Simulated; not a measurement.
Calculated with an electronic-structure code: CuF$_{2}$, settings compared

input.yaml:

```yaml
crystal:
  lattice:
    - [4.80698717, 0.0, 0.0]
    - [0.0, 4.80698717, 0.0]
    - [0.0, 0.0, 3.15988108]
  atoms:
    - { symbol: Cu, position: [0.0, 0.0, 0.0], spin: 0.8 }
    - { symbol: Cu, position: [0.5, 0.5, 0.5], spin: -0.8 }
    - { symbol: F, position: [0.304, 0.304, 0.0] }
    - { symbol: F, position: [0.696, 0.696, 0.0] }
    - { symbol: F, position: [0.804, 0.196, 0.5] }
    - { symbol: F, position: [0.196, 0.804, 0.5] }
kpoints:
  mp_grid: { grid: [4, 4, 6], shift: [0, 0, 0] }
magnetization:
  spin_polarized: true
scf:
  occupations: { method: fermi_dirac, width: 0.0885 }
hamiltonian:
  pseudopotentials: { kind: paw }
  xc: r2scan
  hubbard:
    projectors: all-electron-ortho-atomic
    sites: [{ species: Cu, l: d, u_eff: 2.25 }]
basis:
  ecutwfc: 500
output:
  forces: true
  stress: true
  eigenvalues: true
```

Launch command:

```bash
dft run input.yaml --threads 1 --pin off --max-ram 2560MiB --backend cpu --events-out ev --progress --plain --runs-dir out
```

Origin of the cell: a known structure type with other elements, at an estimated volume, so it need not be a known compound.

Output of this run (shortened):

```
Cu: projections on atomic orbitals take those of the free atom [Ne] 3s2 3p6 3d10 4s1, of charge +0.00 (hamiltonian.pseudopotentials.projection_atoms); the dataset's partial waves leave at mos […]
F: projections on atomic orbitals take those of the free atom [He] 2s2 2p5, of charge +0.00 (hamiltonian.pseudopotentials.projection_atoms); the dataset's partial waves leave at most 1.6e-8 o […]
Pseudopotentials: kind: paw
Pseudopotential: Cu, paw, valence charge 19, recommended cutoff 500 eV (meta_gga), Cu.paw
Pseudopotential: F, paw, valence charge 7, recommended cutoff 500 eV (meta_gga), F.paw
Functional definition: r2SCAN
  exchange = r2scan_x(k0 = k0, k1 = k1, a1 = a1)
  correlation = r2scan_c
Crystal: 6 atoms, lattice volume = 73.016 Å³
Basis set: ecut = 500 eV, 1867 PW (Γ), exchange–correlation on 144×144×96 points (64 copies of the dense FFT grid, shifted against one another)
Bands: 41, of which v1, the nominal top of the filled ones, is band 33 counted from 1 (32 counted from 0)
[… 12 lines left out …]
Starting moments: Σ|m| = 1.6 μB on 2 of 6 sites
Starting magnetic order: altermagnet, d-wave, planar spin-momentum locking; spin-degenerate planes through Γ normal to [0 1 0], [1 0 0] of the run's lattice
Functional: x = r2scan, c = r2scan; τ floored in thin density (d = 2e-4 eV/Å³)
SCF iter   1: F=—  HF=-16507.085586 eV  Δρ=1.52e-1  dr2=4.24e1  dr2_τ=7.63e-2  dr2_m=2.60e0  M=-0.000 μB ∫|m|=0.206 μB  defer=38
SCF iter   2: F=—  HF=-16498.316260 eV  Δρ=4.55e-2  dr2=3.58e0  dr2_τ=8.59e-2  dr2_m=4.36e-1  M=-0.000 μB ∫|m|=0.710 μB  defer=132  κ⁻¹=1.0e0(r=1)
SCF iter   3: F=—  HF=-16497.824369 eV  Δρ=1.87e-2  dr2=4.89e-1  dr2_τ=1.25e-2  dr2_m=4.01e-2  M=0.001 μB ∫|m|=0.986 μB  defer=128  κ⁻¹=5.2e-3(r=2)
SCF iter   4: F=—  HF=-16498.228279 eV  Δρ=1.54e-2  dr2=1.53e-1  dr2_τ=1.91e-3  dr2_m=7.89e-2  M=-0.003 μB ∫|m|=1.251 μB  defer=128  κ⁻¹=1.3e-3(r=3)
SCF iter   5: F=—  HF=-16498.721949 eV  Δρ=1.60e-2  dr2=1.56e-1  dr2_τ=1.05e-3  dr2_m=7.76e-2  M=0.031 μB ∫|m|=1.473 μB  defer=128  κ⁻¹=9.9e-5(r=4)
[… 21 lines left out …]
SCF iter  27: F=—  HF=-16499.011822 eV  Δρ=1.89e-5  dr2=4.07e-7  dr2_τ=4.97e-9  dr2_m=3.38e-8  M=-0.000 μB ∫|m|=1.750 μB  defer=128  κ⁻¹=9.7e-6(r=8)
SCF iter  28: F=—  HF=-16499.011822 eV  Δρ=1.03e-5  dr2=1.41e-7  dr2_τ=1.87e-9  dr2_m=1.07e-8  M=-0.000 μB ∫|m|=1.750 μB  defer=128  κ⁻¹=1.6e-5(r=8)
SCF iter  29: F=—  HF=-16499.011822 eV  Δρ=1.25e-5  dr2=1.67e-7  dr2_τ=1.06e-9  dr2_m=3.77e-8  M=0.000 μB ∫|m|=1.750 μB  κ⁻¹=1.5e-4(r=8)
SCF iter  30: F=—  HF=-16499.011822 eV  Δρ=9.96e-6  dr2=1.09e-7  dr2_τ=4.87e-10  dr2_m=2.56e-8  M=-0.000 μB ∫|m|=1.750 μB  κ⁻¹=2.1e-4(r=8)
SCF iter  31: F=-16499.011822 eV  HF=-16499.011822 eV  Δρ=2.42e-6  dr2=7.78e-9  dr2_τ=1.01e-10  dr2_m=8.22e-10  M=-0.000 μB ∫|m|=1.750 μB
an SCF along what the orbitals of the run's state read of its open shells (or to have them read: on a GPU, or by another smearing), with 6 of the crystal's symmetry operations given up (52 k- […]
SCF converged after 2 iterations
Magnetization: 0.0000 μB (33.0000 up, 33.0000 down)
Absolute magnetization: 1.8944 μB (∫|ρ↑−ρ↓|, with the PAW one-centre terms)
Spin contamination: 0.9855 ħ² per cell (⟨S²⟩ above its minimum at these occupations)
Per-site moments (μB) at R_I (Å): [(0.824738, 0.852483), (-0.824738, 0.852483), (0.027653, 0.852483), (0.027653, 0.852483), (-0.027653, 0.852483), (-0.027653, 0.852483)]
Free energy (F): -16499.708507 eV
Harris-Foulkes:  -16499.708507 eV  (|F-HF|=3.64e-11)
Internal energy: -16499.708397 eV  (E = F + TS)
E sigma→0 (E₀):  -16499.708452 eV
Entropy (-TS):   -0.000110 eV (-0.018 meV/atom)
Fermi energy:    5.207541 eV
--- Per-component energies (eV) ---
  E_band       = -1352.492433
  E_kinetic    = 1412.374304
  E_local      = -12887.057785  (includes V_loc(G=0)·N_el)
  E_nonlocal   = 1080.078674
  E_hartree    = 5478.302081
  E_xc         = -477.723589
  E_vxc        = -702.157323  (∫ρ·V_xc dr)
  E_hubbard    = 0.447811  (on-site DFT+U / exact-exchange correction)
  E_vhub       = -19.634607  (the Hubbard potential's part of the band-sum identity)
  E_paw        = -4160.833439  (= ΣΔE_a)
  E_vpaw       = -1242.810537  (= ΣTr[D̂ρ^β])
  E_aug_tail   = 0.004319  (compensation charges beyond the density's cutoff)
  E_vtau       = 50.103750  (kinetic-family band-sum trace: ∫τ·v_τ [+ j·A + Jᵃ·Aᵃ] dr)
  E_ewald      = -6944.572991
  E_core_change = -0.727782  (= ΣΔE_core)
[… 6 lines left out …]
  atom   3  F     -0.636464    -0.636464    -0.000000
  atom   4  F      0.636464     0.636464     0.000000
  atom   5  F     -0.636464     0.636464     0.000000
  atom   6  F      0.636464    -0.636464     0.000000
  max |Σ_I F_I| component: 1.11e-16 eV/Å
--- Stress (GPa, compression-positive) ---
      -11.509511       0.000000       0.000000
        0.000000     -11.509511       0.000000
        0.000000       0.000000      -0.980398
  P = ⅓ Tr σ = -7.9998 GPa (-79.998 kbar)
Occupation matrices written to <dir>
```

The same input was run again with these changes:

1. `scf.lower_state_search` default → light
2. `scf.mixing.preconditioner` default → resta; `basis.ecutwfc` 500 → "700 eV"

| run | end | SCF iterations | P (GPa) | max force component (eV/Å) | gap on mesh (eV) | moment (μB) | ΔE(σ→0) (meV/atom) |
| --- | --- | --- | --- | --- | --- | --- | --- |
| base | converged | 45 | -8.00 | 0.636 | 1.39 | 0.00 | 0 |
| 1 | converged | 45 | -8.00 | 0.636 | 1.39 | 0.00 | 0.00 |
| 2 | cut by time | 46 | – | – | – | – | – |

Energies are compared only where functional, datasets, charge and starting cell are the same.

Caveats of the base run: one start, so the magnetic state may not be the lowest.

The base run ran for 6.9 min on 1 thread of Arm Neoverse V1, with other jobs on the host, peak memory 1.3 GiB, from the program's own first density.
